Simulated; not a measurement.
The system is TiTe.

```xyz
2
Lattice="0.0000 3.0501 3.0501 3.0501 0.0000 3.0501 3.0501 3.0501 0.0000" Properties=species:S:1:pos:R:3 pbc="T T T"
Ti    3.0501    3.0501    3.0501
Te    0.0000    0.0000    0.0000
```

The cell comes from a database or a generator and needn't be the stable form of this composition.

Base run:

* Program: an electronic-structure code
* Functional: PBE
* Potentials or basis: built-in PAW
* Cutoff: 420 eV (not typed: the program's choice for these potentials)
* k mesh: 8 × 8 × 8
* Occupations: fermi-dirac, width 0.05 eV
* Spin: no spin polarisation
* Hubbard terms: Ti d U = 5 eV

Its results: band gap on the k mesh none (metal or under the smearing width); pressure -6.7 GPa.

The run is repeated on the same cell with these changes: hubbard terms from Ti d U = 5 eV to Ti d U = 3 eV. What comes out?

Band gap on the k mesh none (metal or under the smearing width); pressure -8.4 GPa.

Caveats: U without spin polarisation on a metal has little footing; the U is typed as a test and isn't derived for this compound.

Of two timed runs behind this (PBE+U single point; inputs of 2 atoms), the shorter took 1.9 s of wall time and the longer 2 s, on 2 threads of Arm Neoverse V2. The hosts were shared with other jobs. The program was a development build.
